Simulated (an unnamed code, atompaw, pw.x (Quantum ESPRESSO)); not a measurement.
Equation-of-state test of one PAW (atompaw) potential (zinc (Zn))

zinc, PAW, made with atompaw 4.2.0.5 (PBE, scalar-relativistic). Core [Ar] 3d10, reference 4s1.75 4p0.25. Waves: 4s (bound): rc 2.60 bohr; 4s channel at 0.05 Ry: rc 2.60 bohr; 4p (bound): rc 2.05 bohr; 4p channel at 0.75 Ry: rc 2.60 bohr; 4d channel at 0.1 Ry: rc 2.60 bohr. Local part: troulliermartins scheme with l = 3 at 0 Ry, radius 2.25 bohr. Core correction: smooth core density matched at 2.00 bohr. Augmentation charge: besselshape compensation charge, radius 2.55 bohr; PAW radius 2.60 bohr; waves and projectors: custom rrkj vanderbiltortho.

Atomic tests: cutoffs needed: 6 Ry and 6 Ry (the cutoffs (Ry, on a coarse ladder) from which the occupation-weighted sum of valence levels, in a spherical-Bessel basis at the reference potential, stays within 10 and 1 mRy of its value at 400 Ry); ghost test: no extra level below or beside the all-electron valence levels (s, p, d, f tested) (spherical-Bessel basis up to 400 Ry, 20 bohr box); lowest eigenvalue of the overlap operator: 0.34 (p channel).

Crystal test: fcc Zn in pw.x 7.5, no spin, 14³ k-points, Fermi–Dirac smearing 0.01 Ry, cutoffs 40/400 Ry. The reference is all-electron LAPW (unnamed code) with the same functional, mesh and smearing; V0 and B0 come from Birch–Murnaghan fits to the pressures at five volumes. Errors are pseudo minus all-electron; Δ is the rms difference of the E(V) curves that follow from these fits, minima aligned, over ±6 % about the mean V0. Mesh and smearing are coarse, so the numbers serve the comparison and aren't converged zero-temperature values; the lattice is a test structure that the element need not adopt.

```json
{"V (Å³/atom)": "14.479", "P all-electron (GPa)": "3.75", "P pseudo (GPa)": "2.90"}
{"V (Å³/atom)": "14.860", "P all-electron (GPa)": "1.59", "P pseudo (GPa)": "0.90"}
{"V (Å³/atom)": "15.241", "P all-electron (GPa)": "-0.27", "P pseudo (GPa)": "-0.83"}
{"V (Å³/atom)": "15.622", "P all-electron (GPa)": "-1.85", "P pseudo (GPa)": "-2.32"}
{"V (Å³/atom)": "16.003", "P all-electron (GPa)": "-3.21", "P pseudo (GPa)": "-3.59"}
```

All-electron: a0 = 3.931 Å (V0 = 15.18 Å³/atom), B0 = 69.9 GPa.

Pseudopotential: mean pressure error (GPa): -0.59; a0 (Å): 3.919; a0 error (%): -0.29; B0 error (%): -2.6; Δ (meV/atom): 2.1. The logarithmic derivative shows an extra or strongly shifted pseudo pole above the reference energy (d near 1.31 Ry).

Question: At the middle volume, how do free energy and pressure move when the wave cutoff is lowered (ecutrho held at 400 Ry)?

Answer:

| cutoff (Ry) | shift of F (meV/atom) | shift of P (GPa) |
| --- | --- | --- |
| 18 | +1.4 | +0.01 |
| 24 | +0.4 | -0.00 |
| 32 | +0.1 | +0.00 |

The run at the middle volume (104 k-points, 6 iterations) took about 7.8 s on one core of a shared host (AMD EPYC 7R43 64-Core Processor, 256 threads, 1004 GiB, load 86).
